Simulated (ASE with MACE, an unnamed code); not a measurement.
# A vacancy of Ru at several sites of (20-21) twin boundary in hcp Co with 12 % Ru, 8 of 10 solute atoms at the boundaries (80 atoms), part 2 of 3

At which site of (20-21) twin boundary in hcp Co with 12 % Ru, 8 of 10 solute atoms at the boundaries (80 atoms) does a vacancy of Ru cost least, and what about the site decides it?

unnamed code; Kohn-Sham DFT, PBE, PAW (set soft_2), plane waves.

The cell: 70 Co and 10 Ru. The cell is under 6 Å thick along one periodic direction.

So far. Step 2 (Single point at the start): The r.m.s. force at the start is 0.17 eV/Å. Step 3 (Relaxation): The relaxation converged after 10 steps, 0.892 eV below its start, with a largest force component of 0.036 eV/Å.

## 4. Single point at the relaxed geometry

One more single point at the end of the walk gives the fuller output and checks the residual forces.

Contents of input.yaml:

```yaml
crystal:
  lattice:
    - [8.52022, 0.0, 0.0]
    - [-0.74232, 4.97472, 0.0]
    - [0.0, 0.0, 21.15943]
  atoms:
    - { symbol: Co, position: [0.51423, 0.44036, 0.00642], spin: 1.7 }
    - { symbol: Co, position: [0.77703, 0.26306, 0.00406], spin: 1.7 }
    - { symbol: Co, position: [0.01952, 0.31839, 0.06303], spin: 1.7 }
    - { symbol: Ru, position: [0.27861, 0.13316, 0.05684] }
    - { symbol: Co, position: [0.56683, 0.20796, 0.10559], spin: 1.7 }
    - { symbol: Co, position: [0.81357, 0.51606, 0.1127], spin: 1.7 }
    [... 68 atom lines left out ...]
    - { symbol: Co, position: [0.8101, 0.51459, 0.60813], spin: 1.7 }
    - { symbol: Co, position: [0.0557, 0.82968, 0.60208], spin: 1.7 }
    - { symbol: Co, position: [0.33321, 0.90199, 0.55786], spin: 1.7 }
    - { symbol: Ru, position: [0.59379, 0.71043, 0.55967] }
    - { symbol: Co, position: [0.85347, 0.78167, 0.50174], spin: 1.7 }
    - { symbol: Ru, position: [0.10908, 0.5878, 0.50303] }
magnetization:
  spin_polarized: true
kpoints:
  mp_grid: { grid: [2, 3, 1] }
hamiltonian:
  xc: pbe
scf:
  occupations: { method: fermi_dirac, width: 0.1 }
  lower_state_search: "off"
output:
  forces: true
  stress: true
  populations: true
  dos:
    method: { smearing: { sigma: 0.08 } }
    de: 0.1
    projected:
      site_lists:
        Co: [Co]
        Ru: [Ru]
        lower_grain: [0, 1, 2, 3, 4, 5, 6, 7, 8, 9, 10, 11, 12, 13, 14, 15, 16, 17, 18, 19, 40, 41, 42, 43, 44, 45, 46, 47, 48, 49, 50, 51, 52, 53, 54, 55, 56, 57, 58, 59]
        upper_grain: [20, 21, 22, 23, 24, 25, 26, 27, 28, 29, 30, 31, 32, 33, 34, 35, 36, 37, 38, 39, 60, 61, 62, 63, 64, 65, 66, 67, 68, 69, 70, 71, 72, 73, 74, 75, 76, 77, 78, 79]
  eigenvalues: true
  write_density: true
  write_potential: true
  volumetric_format: npy
```

On the command line:

```console
> dft run input.yaml --threads 6 --pin off --max-ram 102400MiB --backend cuda --events-out ev --progress --plain --runs-dir out
```

Numbers of over 12 decimals in the logs are rounded to 6 here.

Output:

```text
[...]
GPU FFT provider: cuFFT
GPU libraries: cuBLAS 13.8.2, cuFFT 12.4.0, cuSOLVER 12.3.4
Crystal: 80 atoms, lattice volume = 896.857 Å³
Basis set: ecut = 420 eV, 17613 PW (Γ), exchange–correlation on 120×72×288 points (8 copies of the dense FFT grid, shifted against one another)
Bands: 882, of which v1, the nominal top of the filled ones, is band 675 counted from 1 (674 counted from 0)
Symmetry: 1 space group operations
[...]
k-points: 4 of 6 (time reversal used)
[...]
Starting moments: Σ|m| = 119 μB on 70 of 80 sites
[...]
GPU buffer pool allocated for 311040 grid points (all kernels)
[...]
SCF iter   1: F=—  HF=-417660.266714 eV  |F-HF|=—  |Δ(HF+E_count)|=         —  Δρ=1.15e-1 (↑9.10e-2 ↓1.15e-1)  dr2=1.07e3  dr2_m=1.48e1  M=79.828 μB ∫|m|=86.724 μB  β_m=0.30  ethr=3.10e-3  ⟨swp⟩=4.0  Hψ=20711  notcnv=0  defer=556
[...]
SCF iter   7: F=—  HF=-417610.254132 eV  |F-HF|=—  |Δ(HF+E_count)|=   2.64e-1  Δρ=1.68e-2 (↑1.39e-2 ↓1.68e-2)  dr2=7.24e0  dr2_m=8.72e-1  M=102.662 μB ∫|m|=110.490 μB  β_m=0.30  ethr=1.86e-4  ⟨swp⟩=2.0  Hψ=11840  notcnv=0  defer=860
[...]
spin-set hold released at iteration 7 (site moments contracting): the magnetisation degrees of freedom join the quasi-Newton model from the next iteration; the mixer history was flushed
SCF iter   8: F=—  HF=-417610.826845 eV  |F-HF|=—  |Δ(HF+E_count)|=   5.73e-1  Δρ=3.55e-2 (↑1.47e-2 ↓3.55e-2)  dr2=2.28e1  dr2_m=1.81e0  M=103.942 μB ∫|m|=112.014 μB  β_m=0.14  ethr=1.86e-4  ⟨swp⟩=2.1  Hψ=13340  notcnv=0  defer=866  recentre
[...]
SCF iter  41: F=-417610.473264 eV  HF=-417610.473264 eV  |F-HF|=2.67e-8  |Δ(HF+E_count)|=   7.92e-9  Δρ=1.66e-6 (↑1.11e-6 ↓1.66e-6)  dr2=3.09e-8  dr2_m=9.48e-9  M=107.994 μB ∫|m|=117.982 μB  ethr=7.41e-12  ⟨swp⟩=5.0  Hψ=34047  notcnv=0
SCF 1 converged in 41 iterations: F = -417610.473264 eV  dr2 = 3.09e-8
[...]
SCF converged after 41 iterations
Magnetization: 107.9936 μB (728.9968 up, 621.0032 down)
Absolute magnetization: 118.0081 μB (∫|ρ↑−ρ↓|, with the PAW one-centre terms)
[...]
Per-site moments (μB) at R_I (Å): [(1.280638, 1.018442), (1.699332, 0.987703), (1.639477, 0.935951), (0.485791, 1.020946), (1.590541, 1.000438), [...]
Free energy (F): -417610.473264 eV
[...]
Internal energy: -417607.392811 eV  (E = F + TS)
E sigma→0 (E₀):  -417608.933038 eV
Entropy (-TS):   -3.080453 eV (-38.506 meV/atom)
Fermi energy:    19.400463 eV
[...]
--- Forces (eV/Å), atoms counted from 1 ---
  atom   1  Co     0.00297743     0.00760276     0.00060697
  atom   2  Co     0.00379013    -0.00361478     0.00288647
  atom   3  Co    -0.00678411     0.00743666    -0.00141536
  atom   4  Ru     0.00616648    -0.00602646    -0.00420081
  atom   5  Co    -0.00005209     0.00148641     0.00032124
  atom   6  Co     0.00353341    -0.00235668    -0.00213499
  atom   7  Co    -0.00450206    -0.00395827    -0.00214216
  atom   8  Co     0.00276926     0.00684574     0.00944961
  atom   9  Co    -0.00025113    -0.00097109     0.00110853
  atom  10  Co    -0.00178247    -0.00067205    -0.00259792
  atom  11  Co    -0.00115902     0.00107759    -0.00209369
  atom  12  Co     0.00000309     0.00514456     0.00435738
  atom  13  Co    -0.00459964    -0.00063863    -0.00194985
  atom  14  Co     0.00093104     0.00141960    -0.00136076
[...]
atom  79  Co     0.01490631     0.00024294    -0.00750616
  atom  80  Ru     0.00342862     0.00132547    -0.00223704
  max |Σ_I F_I| component: 1.82e-6 eV/Å
--- Stress (GPa, compression-positive) ---
        1.325629      -0.465155      -0.564324
       -0.465155       3.872638      -0.103525
       -0.564324      -0.103525       3.648601
  P = ⅓ Tr σ = 2.9490 GPa (29.490 kbar)
--- Band table (eV; the first three rows and the last of 8) ---
[...]
--- Löwdin populations: 80 sites ---
  site symbol       q [e]    m [muB]
     0     Co     16.7065     1.2561
     1     Co     16.6673     1.6712
     2     Co     16.7547     1.6372
[...]
79     Ru     16.2639     0.2155
  spilling = 0.011607 (of n_electrons = 1350.000000)
```

Wall time 24 s (1 × NVIDIA H100 80GB HBM3 with 6 threads of AMD EPYC 7R13 (Zen 3), shared host); peak memory 2.3 GiB; 69 s of CPU time.

That memory is the host's; the program planned 26.3 GiB on the GPU.

Numbers from this run:

| Property | Result |
| --- | --- |
| free energy | -417610.4733 eV |
| free energy per atom | -5220.1309 eV/atom |
| SCF cycles | 41 |
| pressure | 2.949 GPa |
| r.m.s. force component | 0.00576 eV/Å |
| longest force | 0.03852 eV/Å |
| Fermi energy | 19.4 eV |
| levels partly filled by over 2 per cent | 292 |
| total moment | 108 μB |
| absolute moment | 118 μB |
| spilling of the projection | 0.01161 |

## 5. Vacancy of Ru, site Ru60

The site has 10 bonded neighbours (Co9Ru) at 2.51 Å on average, in the lower grain. The change is made in the relaxed cell and the atoms are relaxed again, with spin allowed.

Contents of input.yaml:

```yaml
crystal:
  lattice:
    - [8.52022, 0.0, 0.0]
    - [-0.74232, 4.97472, 0.0]
    - [0.0, 0.0, 21.15943]
  atoms:
    [... atom lines 1 to 56 left out ...]
    - { symbol: Co, position: [0.77008, 0.00692, 0.39841], spin: 1.7 }
    - { symbol: Co, position: [0.02273, 0.82128, 0.40482], spin: 1.7 }
    - { symbol: Co, position: [0.30613, 0.8939, 0.4409], spin: 1.7 }
    - { symbol: Co, position: [0.0764, 0.83663, 0.95775], spin: 1.7 }
    - { symbol: Co, position: [0.31443, 0.63983, 0.94276], spin: 1.7 }
    - { symbol: Ru, position: [0.60075, 0.71194, 0.9078] }
    - { symbol: Co, position: [0.86452, 0.52734, 0.90215], spin: 1.7 }
    [... atom lines 64 to 79 left out ...]
magnetization:
  spin_polarized: true
kpoints:
  mp_grid: { grid: [2, 3, 1] }
hamiltonian:
  xc: pbe
scf:
  occupations: { method: fermi_dirac, width: 0.1 }
  lower_state_search: "off"
output:
  forces: true
  eigenvalues: true
relax:
  f_tol: 0.05
  max_steps: 90
```

Output:

```text
[...]
GPU FFT provider: cuFFT
GPU libraries: cuBLAS 13.8.2, cuFFT 12.4.0, cuSOLVER 12.3.4
Crystal: 79 atoms, lattice volume = 896.857 Å³
Basis set: ecut = 420 eV, 17613 PW (Γ), exchange–correlation on 120×72×288 points (8 copies of the dense FFT grid, shifted against one another)
Bands: 872, of which v1, the nominal top of the filled ones, is band 667 counted from 1 (666 counted from 0)
Symmetry: 1 space group operations
[...]
k-points: 4 of 6 (time reversal used)
[...]
Starting moments: Σ|m| = 119 μB on 70 of 79 sites
[...]
GPU buffer pool allocated for 311040 grid points (all kernels)
[...]
SCF iter   1: F=—  HF=-411777.934278 eV  |F-HF|=—  |Δ(HF+E_count)|=         —  Δρ=1.12e-1 (↑8.99e-2 ↓1.12e-1)  dr2=1.05e3  dr2_m=1.39e1  M=81.520 μB ∫|m|=88.625 μB  β_m=0.30  ethr=3.10e-3  ⟨swp⟩=4.0  Hψ=20448  notcnv=0  defer=588
[...]
SCF iter   3: F=—  HF=-411732.755200 eV  |F-HF|=—  |Δ(HF+E_count)|=    3.10e0  Δρ=7.67e-2 (↑3.18e-2 ↓7.67e-2)  dr2=1.66e2  dr2_m=6.36e0  M=100.443 μB ∫|m|=105.559 μB  β_m=0.30  ethr=3.10e-3  ⟨swp⟩=2.2  Hψ=10359  notcnv=0  defer=860
[...]
SCF iter   8: F=—  HF=-411730.414249 eV  |F-HF|=—  |Δ(HF+E_count)|=   8.93e-2  Δρ=1.15e-2 (↑1.13e-2 ↓1.15e-2)  dr2=2.76e0  dr2_m=6.66e-1  M=104.976 μB ∫|m|=113.023 μB  β_m=0.30  ethr=8.25e-4  ⟨swp⟩=2.0  Hψ=7004  notcnv=0  defer=850
[...]
SCF iter  10: F=—  HF=-411730.598724 eV  |F-HF|=—  |Δ(HF+E_count)|=   4.48e-2  Δρ=1.89e-2 (↑1.00e-2 ↓1.89e-2)  dr2=5.62e0  dr2_m=8.15e-1  M=106.675 μB ∫|m|=115.117 μB  β_m=0.09  ethr=2.07e-4  ⟨swp⟩=2.0  Hψ=12495  notcnv=0  defer=850
[...]
SCF iter  28: F=—  HF=-411730.597931 eV  |F-HF|=—  |Δ(HF+E_count)|=   6.44e-6  Δρ=7.54e-5 (↑4.26e-5 ↓7.54e-5)  dr2=8.49e-5  dr2_m=1.14e-5  M=110.662 μB ∫|m|=120.579 μB  β_m=0.29  ethr=1.41e-8  ⟨swp⟩=1.0  Hψ=6122  notcnv=0  defer=853
SCF iter  29: F=-411730.597887 eV  HF=-411730.597930 eV  |F-HF|=4.29e-5  |Δ(HF+E_count)|=   9.37e-7  Δρ=5.76e-5 (↑3.11e-5 ↓5.76e-5)  dr2=5.32e-5  dr2_m=5.99e-6  M=110.663 μB ∫|m|=120.580 μB  ethr=4.69e-9  ⟨swp⟩=8.9  Hψ=27190  notcnv=0
SCF 1 converged in 29 iterations: F = -411730.597887 eV  dr2 = 5.32e-5
[...]
relax step   1: F+E_penalty+E_count = -411730.59788705 eV  Δ(F+E_penalty+E_count) = +0.000e0 eV  max|allowed force component| = 1.858e0 eV/Å  Δτ_max = 0.0000 Å  (29 SCF iters, dr2 threshold 6.25e-5 eV, accepted)
[... from here on, the SCF cycles and remarks between the steps are left out ...]
relax step   2: F+E_penalty+E_count = -411730.93770569 eV  Δ(F+E_penalty+E_count) = -3.398e-1 eV  max|allowed force component| = 1.319e0 eV/Å  Δτ_max = 0.1478 Å  (16 SCF iters, dr2 threshold 1.00e-4 eV, accepted)
relax step   3: F+E_penalty+E_count = -411731.25236079 eV  Δ(F+E_penalty+E_count) = -3.147e-1 eV  max|allowed force component| = 9.082e-1 eV/Å  Δτ_max = 0.2000 Å  (16 SCF iters, dr2 threshold 1.00e-4 eV, accepted)
relax step   4: F+E_penalty+E_count = -411731.46727211 eV  Δ(F+E_penalty+E_count) = -2.149e-1 eV  max|allowed force component| = 6.195e-1 eV/Å  Δτ_max = 0.2000 Å  (14 SCF iters, dr2 threshold 1.00e-4 eV, accepted)
relax step   5: F+E_penalty+E_count = -411731.60106903 eV  Δ(F+E_penalty+E_count) = -1.338e-1 eV  max|allowed force component| = 3.818e-1 eV/Å  Δτ_max = 0.1948 Å  (15 SCF iters, dr2 threshold 1.00e-4 eV, accepted)
relax step   6: F+E_penalty+E_count = -411731.66583568 eV  Δ(F+E_penalty+E_count) = -6.477e-2 eV  max|allowed force component| = 1.933e-1 eV/Å  Δτ_max = 0.2000 Å  (14 SCF iters, dr2 threshold 5.53e-5 eV, accepted)
relax step   7: F+E_penalty+E_count = -411731.69361617 eV  Δ(F+E_penalty+E_count) = -2.778e-2 eV  max|allowed force component| = 6.318e-2 eV/Å  Δτ_max = 0.2000 Å  (19 SCF iters, dr2 threshold 9.58e-6 eV, accepted)
relax step   8: F+E_penalty+E_count = -411731.69850336 eV  Δ(F+E_penalty+E_count) = -4.887e-3 eV  max|allowed force component| = 9.435e-2 eV/Å  Δτ_max = 0.1428 Å  (22 SCF iters, accepted)
relax step   9: F+E_penalty+E_count = -411731.70021340 eV  Δ(F+E_penalty+E_count) = -1.710e-3 eV  max|allowed force component| = 3.157e-2 eV/Å  Δτ_max = 0.0169 Å  (21 SCF iters, accepted)
SCF converged after 21 iterations
Magnetization: 112.4513 μB (723.2256 up, 610.7744 down)
Absolute magnetization: 122.6655 μB (∫|ρ↑−ρ↓|, with the PAW one-centre terms)
[...]
Per-site moments (μB) at R_I (Å): [(1.279742, 1.025113), (1.717084, 0.996552), (1.640320, 0.938926), (0.482499, 1.021827), (1.601327, 1.001828), [...]
Free energy (F): -411731.700213 eV
[...]
Internal energy: -411728.682324 eV  (E = F + TS)
E sigma→0 (E₀):  -411730.191269 eV
Entropy (-TS):   -3.017890 eV (-38.201 meV/atom)
Fermi energy:    18.976860 eV
[...]
Σ components = -411731.700213   (vs F -411731.700213, Δ=0.00e0)
--- Forces (eV/Å), atoms counted from 1 ---
  atom   1  Co     0.00172618    -0.00067519     0.00116182
  atom   2  Co     0.00273150     0.00016882    -0.00016280
  atom   3  Co    -0.00163405     0.00124086     0.00375862
  atom   4  Ru    -0.00386132     0.00227008     0.00314115
[...]
atom  79  Ru     0.00033634     0.00651014    -0.01797823
  max |Σ_I F_I| component: 2.70e-5 eV/Å
--- Band table (eV; the first three rows and the last of 8) ---
[...]
--- Relaxed structure (9 steps of the walk, 9 accepted, 0 SCFs on fresh bases) ---
  F+E_penalty+E_count = -411731.70021340 eV   max|allowed force component| = 3.157e-2 eV/Å
  atoms:
    - { symbol: Co, position: [0.514189, 0.440235, 0.00674208] }
    - { symbol: Co, position: [0.777446, 0.262609, 0.0048536] }
    - { symbol: Co, position: [0.022695, 0.319443, 0.063972] }
    - { symbol: Ru, position: [0.281844, 0.133877, 0.058718] }
[...]
- { symbol: Ru, position: [0.113372, 0.588201, 0.504111] }
```

The job ended after 97 s (1 × NVIDIA H100 80GB HBM3 with 6 threads; peak memory 2.4 GiB).

That memory is the host's; the program planned 26.4 GiB on the GPU.

The relaxation converged after 9 steps, 1.10 eV below its start, with a largest force component of 0.032 eV/Å.

The surroundings of the place of the removed atom, after relaxation: 10 atoms, nearest first, with positions taken from that point. Atoms keep their numbers of the cell before the removal, where the removed atom was number 60.

| atom | x | y | z | distance (Å) | bonds | moment (μB) |
| --- | --- | --- | --- | --- | --- | --- |
| Ru78 | 0.09 | 0.02 | 1.01 | 1.01 | 9 | 1.04 |
| Co59 | -2.13 | 0.95 | -0.15 | 2.34 | 11 | 1.58 |
| Co19 | -1.77 | -1.54 | -0.15 | 2.35 | 11 | 1.62 |
| Co56 | -0.65 | 1.15 | -2.01 | 2.40 | 11 | 1.71 |
| Co16 | -0.29 | -1.29 | -2.01 | 2.40 | 11 | 1.72 |
| Co57 | 1.62 | 1.47 | -1.05 | 2.42 | 11 | 1.69 |
| Co17 | 1.99 | -0.92 | -1.04 | 2.42 | 11 | 1.71 |
| Co20 | 0.44 | -2.47 | -0.01 | 2.51 | 10 | 1.66 |
| Co20 | -0.31 | 2.51 | -0.01 | 2.53 | 10 | 1.66 |
| Co79 | 2.54 | 0.41 | 1.08 | 2.79 | 11 | 1.51 |

The column of bonds counts only the pairs Co-Co within 2.93 Å, Co-Ru within 2.93 Å, Ru-Ru within 2.93 Å; other neighbours, such as metal atoms beside each other in a compound, aren't counted, and periodic images can show an atom twice.

The largest move is 1.28 Å, by Ru78.

## 6. Vacancy of Ru, site Ru31

The site has 12 bonded neighbours (Co11Ru) at 2.53 Å on average, in the upper grain. 

input.yaml, the sections that differ from step 5:

```yaml
crystal:
  lattice:
    - [8.52022, 0.0, 0.0]
    - [-0.74232, 4.97472, 0.0]
    - [0.0, 0.0, 21.15943]
  atoms:
    [... atom lines 1 to 27 left out ...]
    - { symbol: Co, position: [0.92712, 0.2931, 0.80071], spin: 1.7 }
    - { symbol: Co, position: [0.20126, 0.36384, 0.75675], spin: 1.7 }
    - { symbol: Co, position: [0.4519, 0.17339, 0.75007], spin: 1.7 }
    - { symbol: Co, position: [0.99343, 0.05838, 0.70092], spin: 1.7 }
    - { symbol: Co, position: [0.2668, 0.12875, 0.65815], spin: 1.7 }
    - { symbol: Co, position: [0.51575, 0.44199, 0.65391], spin: 1.7 }
    - { symbol: Co, position: [0.80921, 0.01364, 0.60843], spin: 1.7 }
    [... atom lines 35 to 79 left out ...]
# magnetization, kpoints, hamiltonian, scf, output, relax: as in step 5
```

Output:

```text
[...]
GPU FFT provider: cuFFT
GPU libraries: cuBLAS 13.8.2, cuFFT 12.4.0, cuSOLVER 12.3.4
Crystal: 79 atoms, lattice volume = 896.857 Å³
Basis set: ecut = 420 eV, 17613 PW (Γ), exchange–correlation on 120×72×288 points (8 copies of the dense FFT grid, shifted against one another)
Bands: 872, of which v1, the nominal top of the filled ones, is band 667 counted from 1 (666 counted from 0)
Symmetry: 1 space group operations
[...]
k-points: 4 of 6 (time reversal used)
[...]
Starting moments: Σ|m| = 119 μB on 70 of 79 sites
[...]
GPU buffer pool allocated for 311040 grid points (all kernels)
[...]
SCF iter   1: F=—  HF=-411776.054515 eV  |F-HF|=—  |Δ(HF+E_count)|=         —  Δρ=1.09e-1 (↑8.80e-2 ↓1.09e-1)  dr2=1.02e3  dr2_m=1.25e1  M=82.282 μB ∫|m|=88.996 μB  β_m=0.30  ethr=3.10e-3  ⟨swp⟩=4.0  Hψ=20424  notcnv=0  defer=568
[...]
SCF iter   3: F=—  HF=-411731.522504 eV  |F-HF|=—  |Δ(HF+E_count)|=    3.23e0  Δρ=6.79e-2 (↑2.43e-2 ↓6.79e-2)  dr2=9.01e1  dr2_m=6.06e0  M=100.711 μB ∫|m|=106.055 μB  β_m=0.30  ethr=3.10e-3  ⟨swp⟩=2.6  Hψ=10136  notcnv=0  defer=870
[...]
SCF iter   7: F=—  HF=-411730.097947 eV  |F-HF|=—  |Δ(HF+E_count)|=   1.01e-1  Δρ=1.73e-2 (↑1.38e-2 ↓1.73e-2)  dr2=6.67e0  dr2_m=8.98e-1  M=104.082 μB ∫|m|=112.004 μB  β_m=0.30  ethr=5.05e-4  ⟨swp⟩=2.2  Hψ=9780  notcnv=0  defer=849
[...]
SCF iter   9: F=—  HF=-411730.031337 eV  |F-HF|=—  |Δ(HF+E_count)|=   5.76e-1  Δρ=1.30e-2 (↑1.12e-2 ↓1.30e-2)  dr2=2.29e0  dr2_m=7.75e-1  M=105.070 μB ∫|m|=113.200 μB  β_m=0.13  ethr=5.00e-4  ⟨swp⟩=2.0  Hψ=12660  notcnv=0  defer=851
[...]
SCF iter  27: F=—  HF=-411730.274128 eV  |F-HF|=—  |Δ(HF+E_count)|=   8.81e-6  Δρ=6.46e-5 (↑3.03e-5 ↓6.46e-5)  dr2=6.82e-5  dr2_m=7.69e-6  M=109.664 μB ∫|m|=119.773 μB  β_m=0.24  ethr=2.45e-8  ⟨swp⟩=1.0  Hψ=6127  notcnv=0  defer=849
SCF iter  28: F=-411730.274103 eV  HF=-411730.274126 eV  |F-HF|=2.30e-5  |Δ(HF+E_count)|=   1.22e-6  Δρ=3.11e-5 (↑2.68e-5 ↓3.11e-5)  dr2=2.59e-5  dr2_m=2.75e-6  M=109.665 μB ∫|m|=119.773 μB  ethr=4.69e-9  ⟨swp⟩=8.8  Hψ=26885  notcnv=0
SCF 1 converged in 28 iterations: F = -411730.274103 eV  dr2 = 2.59e-5
[...]
relax step   1: F+E_penalty+E_count = -411730.27410350 eV  Δ(F+E_penalty+E_count) = +0.000e0 eV  max|allowed force component| = 6.243e-1 eV/Å  Δτ_max = 0.0000 Å  (28 SCF iters, dr2 threshold 6.25e-5 eV, accepted)
[...]
relax step   2: F+E_penalty+E_count = -411730.42871533 eV  Δ(F+E_penalty+E_count) = -1.546e-1 eV  max|allowed force component| = 3.384e-1 eV/Å  Δτ_max = 0.0596 Å  (16 SCF iters, dr2 threshold 2.44e-5 eV, accepted)
[...]
relax step   3: F+E_penalty+E_count = -411730.53556545 eV  Δ(F+E_penalty+E_count) = -1.069e-1 eV  max|allowed force component| = 1.310e-1 eV/Å  Δτ_max = 0.1018 Å  (22 SCF iters, dr2 threshold 7.16e-6 eV, accepted)
[...]
relax step   4: F+E_penalty+E_count = -411730.54677293 eV  Δ(F+E_penalty+E_count) = -1.121e-2 eV  max|allowed force component| = 4.131e-2 eV/Å  Δτ_max = 0.0253 Å  (16 SCF iters, dr2 threshold 2.57e-6 eV, accepted)
[...]
relax step   5: F+E_penalty+E_count = -411730.54677453 eV  Δ(F+E_penalty+E_count) = -1.602e-6 eV  max|allowed force component| = 4.135e-2 eV/Å  Δτ_max = 0.0000 Å  (6 SCF iters, accepted)
SCF converged after 6 iterations
Magnetization: 110.3977 μB (722.1988 up, 611.8012 down)
Absolute magnetization: 120.4873 μB (∫|ρ↑−ρ↓|, with the PAW one-centre terms)
[...]
Per-site moments (μB) at R_I (Å): [(1.288825, 1.018154), (1.679826, 0.986961), (1.650383, 0.937508), (0.526336, 1.022934), (1.608232, 1.002478), [...]
Free energy (F): -411730.546775 eV
[...]
Internal energy: -411727.492201 eV  (E = F + TS)
E sigma→0 (E₀):  -411729.019488 eV
Entropy (-TS):   -3.054573 eV (-38.665 meV/atom)
Fermi energy:    18.982932 eV
[...]
Σ components = -411730.546775   (vs F -411730.546775, Δ=0.00e0)
--- Forces (eV/Å), atoms counted from 1 ---
  atom   1  Co     0.00029754     0.00203203    -0.00159240
  atom   2  Co    -0.00098318    -0.00357452     0.00210672
  atom   3  Co    -0.00468009     0.00127191    -0.00084541
  atom   4  Ru    -0.00049683    -0.00462009    -0.01918070
[...]
atom  79  Ru    -0.02403120     0.00595644     0.00660300
  max |Σ_I F_I| component: 3.83e-5 eV/Å
--- Band table (eV; the first three rows and the last of 8) ---
[...]
--- Relaxed structure (5 steps of the walk, 5 accepted, 0 SCFs on fresh bases) ---
  F+E_penalty+E_count = -411730.54677453 eV   max|allowed force component| = 4.135e-2 eV/Å
  atoms:
    - { symbol: Co, position: [0.517562, 0.438637, 0.00411681] }
    - { symbol: Co, position: [0.779844, 0.260861, 0.00288627] }
    - { symbol: Co, position: [0.020498, 0.321002, 0.062891] }
    - { symbol: Ru, position: [0.280461, 0.132864, 0.055660] }
[...]
- { symbol: Ru, position: [0.108495, 0.589665, 0.504243] }
```

Wall time 44 s (1 × NVIDIA H100 80GB HBM3 with 6 threads); peak memory 2.4 GiB; 1.8 min of CPU time.

That memory is the host's; the program planned 26.4 GiB on the GPU.

The relaxation converged after 5 steps, 0.273 eV below its start, with a largest force component of 0.041 eV/Å.

## 7. Vacancy of Ru, site Ru41

The site has 12 bonded neighbours (Co9Ru3) at 2.54 Å on average, in the lower grain. 

Input and log are left out; they have the form of those shown for this kind of step.

Elapsed: 82 s, on 1 × NVIDIA H100 80GB HBM3 with 6 threads of AMD EPYC 7R13 (Zen 3), shared host; peak memory 2.4 GiB; 3.7 min of CPU time.

That memory is the host's; the program planned 26.4 GiB on the GPU.

The relaxation converged after 9 steps, 0.968 eV below its start, with a largest force component of 0.024 eV/Å.

(Part 2 of 3 ends here.)

[Logs are printed without paths, hosts, clocks, repeated set-up lines and the standing remarks that a program may print on its own settings, such as how far it seeks lower states.]

[Hosts, paths, dates, database ids (printed as entryN), source tags and the programs' standing remarks are cut or masked in the printed files.]
